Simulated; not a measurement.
A plane-wave DFT run (scalar-relativistic PAW potentials unless the input names others): input and command.

```yaml
crystal:
  lattice:
    - [2.7022291782, 0.0, 0.0]
    - [-1.3511145891, 2.3401991152, 0.0]
    - [0.0, 0.0, 32.0]
  atoms:
    - { symbol: C, position: [0.3333333333, 0.6666666667, 0.507672496] }
    - { symbol: C, position: [0.6666666667, 0.3333333333, 0.492327504] }
    - { symbol: F, position: [0.3333333333, 0.6666666667, 0.5504391943] }
    - { symbol: F, position: [0.6666666667, 0.3333333333, 0.4495608057] }
  periodic: [true, true, false]
basis:
  ecutwfc: 420
kpoints:
  mp_grid: { grid: [12, 11, 2] }
hamiltonian:
  xc: pbe
  dispersion: d3bj
scf:
  occupations: { method: gaussian, width: 0.02 }
  max_iter: 75
output:
  forces: true
  eigenvalues: true
  stress: true
```

```bash
dft run input.yaml --threads 1 --pin off --max-ram 3072MiB --backend cpu --events-out ev --progress --plain --runs-dir out
```

Abridged log:
```
Warning: crystal.symmetry: narrowed to the stabiliser of the k-point mesh — unitary ops 12 → 2; excluded 10 operations that carry a point of the 12×11×2 mesh (shift [0, 0, 0]) off the mesh (the run samples exactly the mesh kpoints.mp_grid names, as under crystal.symmetry.detect: false, and its converged state has the mesh's symmetry, not the crystal's; ε∞, the Born charges and the force constants of a linear response (`dielectric:` by the response, `phonons.method: dfpt`) are averaged over those of the crystal's operations that the state keeps within a tolerance, where `mesh_tensors`, `unavera ...
Pseudopotentials: kind: paw
Pseudopotential: C, paw, valence charge 4, recommended cutoff 420 eV (normal)
Pseudopotential: F, paw, valence charge 7, recommended cutoff 420 eV (normal)
Functional definition: PBE
Crystal: 4 atoms, lattice volume = 202.360 Å³
Basis set: ecut = 420 eV, 3989 PW (Γ), exchange–correlation on 40×40×432 points (8 copies of the dense FFT grid, shifted against one another)
Bands: 15, of which v1, the nominal top of the filled ones, is band 11 counted from 1 (10 counted from 0)
Symmetry: 2 space group operations
k-points: 134 of 264
Initial density: superposition of atomic densities (neutral atoms: chi_scale 0, normalization atom), corrected by the library's trained network
Initial wavefunctions: pseudopotential atomic-orbital guess
Functional: x = pbe(κ = 0.804, μ = 0.21951497), c = pbe(β = 0.06672455)
SCF iter   1: F=—  HF=-2116.474092 eV  |F-HF|=—  |Δ(HF+E_count)|=         —  Δρ=3.49e-3  dr2=1.05e-2  ethr=1.77e-3  ⟨swp⟩=10.6  Hψ=17359  notcnv=0
SCF iter   2: F=—  HF=-2116.472971 eV  |F-HF|=—  |Δ(HF+E_count)|=   1.12e-3  Δρ=1.52e-3  dr2=2.17e-3  ethr=4.77e-5  ⟨swp⟩=4.5  Hψ=6524  notcnv=0  defer=1
SCF iter   3: F=—  HF=-2116.473341 eV  |F-HF|=—  |Δ(HF+E_count)|=   3.70e-4  Δρ=6.83e-4  dr2=7.16e-4  ethr=9.85e-6  ⟨swp⟩=3.3  Hψ=4405  notcnv=0
SCF iter   4: F=—  HF=-2116.473385 eV  |F-HF|=—  |Δ(HF+E_count)|=   4.38e-5  Δρ=1.17e-4  dr2=1.30e-5  ethr=3.25e-6  ⟨swp⟩=3.8  Hψ=4585  notcnv=0
SCF iter   5: F=—  HF=-2116.473598 eV  |F-HF|=—  |Δ(HF+E_count)|=   2.12e-4  Δρ=1.76e-5  dr2=3.20e-7  ethr=5.92e-8  ⟨swp⟩=4.4  Hψ=5430  notcnv=0  defer=2
SCF iter   6: F=-2116.473598 eV  HF=-2116.473598 eV  |F-HF|=9.92e-8  |Δ(HF+E_count)|=   3.04e-7  Δρ=6.06e-6  dr2=2.16e-8  ethr=4.55e-10  ⟨swp⟩=13.3  Hψ=14075  notcnv=0
SCF 1 converged in 6 iterations: F = -2116.473598 eV  dr2 = 2.16e-8
SCF converged after 6 iterations
Free energy (F): -2116.473598 eV
Harris-Foulkes:  -2116.473598 eV  (|F-HF|=9.92e-8)
Internal energy: -2116.473598 eV  (E = F + TS)
E sigma→0 (E₀):  -2116.473598 eV
Fermi energy:    -6.119564 eV
  E_disp       = -0.274578  (pairwise vdW)
--- Forces (eV/Å), atoms counted from 1 ---
  atom   1  C     -0.00000586    -0.00000188    -0.00081482
  atom   2  C      0.00000586     0.00000188     0.00081482
  atom   3  F      0.00000432     0.00000364     0.00090459
  atom   4  F     -0.00000432    -0.00000364    -0.00090459
--- 2D stress c σ (N/m, compression-positive) ---
       -8.457090      -0.000487       0.000000
       -0.000487      -8.456797       0.000000
        0.000000       0.000000       0.000000
  P = ½ c Tr σ = -8.4569 N/m
  ° read free of the cell's end (the report's vacuum.weakly_bound_levels)
```

One setting here is unusual or wrong in general: a mesh that breaks the symmetry (kpoints.mp_grid.grid: [12, 12, 1] → [12, 11, 2]). For this cell it did little harm to the result: the run converged in 6 SCF iterations with an energy at zero smearing within 0.01 meV/atom of the reference's, largest force 0.001 eV/Å, gap on the mesh 3.22 eV. The program drops the symmetry operations that the mesh breaks, which leaves more k-points to solve, 134 here. A reference run on usual settings, whose relaxation ended at this geometry, converged, and the end of its own relaxation has largest force 0.001 eV/Å, gap on the mesh 3.22 eV.

Cost: of two timed runs behind this (inputs of 4 atoms), the shorter took 17 s of wall time and the longer 20 s, on one thread (processor not recorded). Of these: PBE+D3(BJ) relaxation, 17 s. The program was a development build.
